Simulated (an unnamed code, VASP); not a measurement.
## BaO in VASP and in the unnamed code

The input INCAR:

```
SYSTEM = BaO
  ALGO = Fast
  EDIFF = 1E-7
  ENCUT = 520
  GGA = PS
  ISIF = 2
  ISMEAR = 0
  LASPH = .TRUE.
  LCHARG = .TRUE.
  LELF = .TRUE.
  LREAL = .FALSE.
  LVHAR = .TRUE.
  LWAVE = .FALSE.
  NBANDS = 15
  NELM = 100
  PREC = Accurate
  SIGMA = 0.05
```

Contents of KPOINTS:

```
k-points
0
G
  6 6 6
  0 0 0
```

File POSCAR:

```
BaO
1.0
    0.0000000000      2.9531466269      2.9531466269
    2.9531466269      0.0000000000      2.9531466269
    2.9531466269      2.9531466269      0.0000000000
Ba O
1 1
Direct
    0.0000000000      0.0000000000      0.0000000000
    0.2500000000      0.2500000000      0.2500000000
```

Input for the unnamed code:

```yaml
crystal:
  lattice:
    - [0.0, 2.9531466269, 2.9531466269]
    - [2.9531466269, 0.0, 2.9531466269]
    - [2.9531466269, 2.9531466269, 0.0]
  atoms:
    - { symbol: Ba, position: [0.0, 0.0, 0.0] }
    - { symbol: O, position: [0.25, 0.25, 0.25] }
basis:
  ecutwfc: 420
kpoints:
  mp_grid: { grid: [6, 6, 6] }
hamiltonian:
  xc: pbesol
scf:
  occupations: { method: gaussian, width: 0.05 }
output:
  forces: true
  stress: true
  eigenvalues: true
```

The cell comes from a database or a generator and needn't be the stable form of this composition.

Alike in both runs: task single point; functional PBEsol; k mesh 6 × 6 × 6; occupations gaussian, width 0.05 eV; no spin polarisation.

```csv
,VASP,unnamed code
version,VASP 6.6.1,unnamed code
potentials or method,"VASP PAW PBE potentials, release 64 (Ba_sv, O)","scalar-relativistic, plane waves, PAW"
plane-wave cutoff (eV),520,420
valence electrons in the cell,16,16
```

```csv
,VASP,unnamed code,unnamed code less VASP
gap on the k mesh at the Fermi level (eV),2.23,2.23,0.000
least direct gap on the mesh (eV),3.47,3.46,-0.013
pressure (GPa),0.4,-1.2,-1.61
```

Caveats: the PAW data sets were made with another functional, which shifts forces and pressure a little (VASP); spin-orbit coupling is left out, which moves the levels of the heavy elements. A k mesh can miss the band edges.

Time and hardware:

- unnamed code: 2.8 s of wall time on 1 thread (processor not recorded), started by `dft run input.yaml --threads 1 --pin off --max-ram 1228MiB --backend cpu --events-out ev --progress --plain --runs-dir out`.

Each run was timed once on a shared host, so it is rough. A time includes anything else that the run computed. The unnamed code was a development build. These times show the scale of the cost.
